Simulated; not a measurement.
## FeSi₂: ⁵⁷Fe Mössbauer parameters

Cell: a structure deposited in the COD, ions relaxed with PBE at fixed cell.

```
CELL_PARAMETERS angstrom
2.68400 0.00000 0.00000
0.00000 2.68400 0.00000
0.00000 0.00000 5.12800
ATOMIC_POSITIONS crystal
Fe 0.00000 0.00000 0.00000
Si 0.50000 0.50000 0.27293
Si 0.50000 0.50000 0.72707
```

Atoms are numbered from 1 in the order listed; like atoms form one site, named after its first atom.

All values are calculated (DFT, r2SCAN, plane waves and PAW, scalar-relativistic, collinear spin, 500 eV cutoff, Γ-centred 17×17×9 k-points, Fermi–Dirac smearing 0.05 eV), not measured. Start moments as typed (μB): 3 on each Fe, none on the rest.

Isomer shifts (against α-Fe) follow from the electron density at the nucleus, δ = α(ρ − ρ₀), with α = -0.330 mm s⁻¹ a₀³ and ρ₀ = 14889.24 a₀⁻³ from a line fitted to 9 measured compounds at this level of theory (rms miss 0.08 mm/s). ΔE_Q = ½eQV_zz(1 + η²/3)^½ with Q = 0.160 b for the 14.4 keV state.

Question: What would the ⁵⁷Fe spectrum's parameters be?

Answer: 

```csv
site,atoms,first shell,ρ − ρ₀ (a₀⁻³),δ (mm/s),ΔE_Q (mm/s),η
Fe,1,"8 Si at 2.36 Å, 4 Fe at 2.68 Å",-0.62,0.20,-0.83,0.00
```



The largest force is 0.3 eV/Å, so the atoms aren't at the calculated equilibrium and relaxing them would move these values. The program didn't check the stability of this electronic state in full, so a lower one may lie near. With no gap above 0.1 eV, as in a metal, the gradients converge slowly in k; expect changes of a tenth or more on a denser mesh. With these PAW files V_zz is typically within 2 to 3 % of all-electron values, but misses above 10 % occur on Fe. The run lost most of its start moments on Fe; a state with other moments may lie lower. The magnetic order is the one that the run reached from its start moments, not necessarily the measured one (the real compound may not order at all).

Timing: the run behind this (3 atoms in its input) took 12 s (wall time) on 4 threads of Intel Xeon 6975P-C (Granite Rapids), with a peak memory of 0.78 GiB. Command: `dft run input.yaml --threads 4 --pin off --max-ram 8192MiB --backend cpu --events-out ev --progress --plain --runs-dir out`. The host was shared, so the time is rough. The program was a development build.
